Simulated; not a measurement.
**Is this TaTi3Si8 structure a true minimum?**

The structure comes from a generated guess, relaxed at this level; another structure or a mixture of phases may lie lower.

The calculation used DFT PBE, scalar-relativistic, plane waves, PAW. Settings: cutoff 420 eV, Γ-centred mesh 10×10×6 on the computed 12-atom cell, Gaussian smearing of 0.10 eV; no spin polarisation.

The cell below (12 atoms, space group C222 (No. 21)) is relaxed within its symmetry.

```yaml
crystal:
  lattice:
    - [2.40970, -4.14616, 0.00000]
    - [2.40970, 4.14616, 0.00000]
    - [0.00000, 0.00000, 8.58306]
  atoms:
    - { symbol: Ti, position: [0.00000, 0.50000, 0.75041] }
    - { symbol: Ti, position: [0.50000, 0.00000, 0.24959] }
    - { symbol: Ti, position: [0.00000, 0.00000, 0.50000] }
    - { symbol: Ta, position: [0.50000, 0.50000, 0.00000] }
    - { symbol: Si, position: [0.15603, 0.33662, 0.25281] }
    - { symbol: Si, position: [0.66338, 0.84397, 0.74719] }
    - { symbol: Si, position: [0.84397, 0.66338, 0.25281] }
    - { symbol: Si, position: [0.33662, 0.15603, 0.74719] }
    - { symbol: Si, position: [0.33790, 0.66210, 0.50000] }
    - { symbol: Si, position: [0.83721, 0.16279, 0.00000] }
    - { symbol: Si, position: [0.66210, 0.33790, 0.50000] }
    - { symbol: Si, position: [0.16279, 0.83721, 0.00000] }
```

For the test it was strained at random (σ = 1.5 % a component), the atoms were moved at random (σ = 0.05 Å), and all was relaxed again on a coarse 6×6×4 mesh (in the run’s order of axes) with 0.20 eV smearing, with no symmetry imposed.

These runs have no spin–orbit coupling, which can matter for Ta.

Question: Does it come back?

Answer: It returns, within 1 meV/atom of the unmoved cell on that mesh and with the same symmetry when read at 0.1 Å. No instability shows in this cell; modes of other wave vectors, which need another repeat, aren't tested.

Wall time of the runs with 12 atoms in the input, where recorded: PBE single point, 14 s; PBE cell relaxation (2 runs), 2.8 to 5.7 min each. They ran on 4 threads of Intel Xeon at 2.5 GHz (Skylake/Cascade Lake). Launch command: `dft run input.yaml --threads 4 --pin off --max-ram 8192MiB --backend cpu --events-out ev --progress --plain --runs-dir out`. Each time covers all that its run computed. The hosts were shared, so the times are rough. The program was a development build.
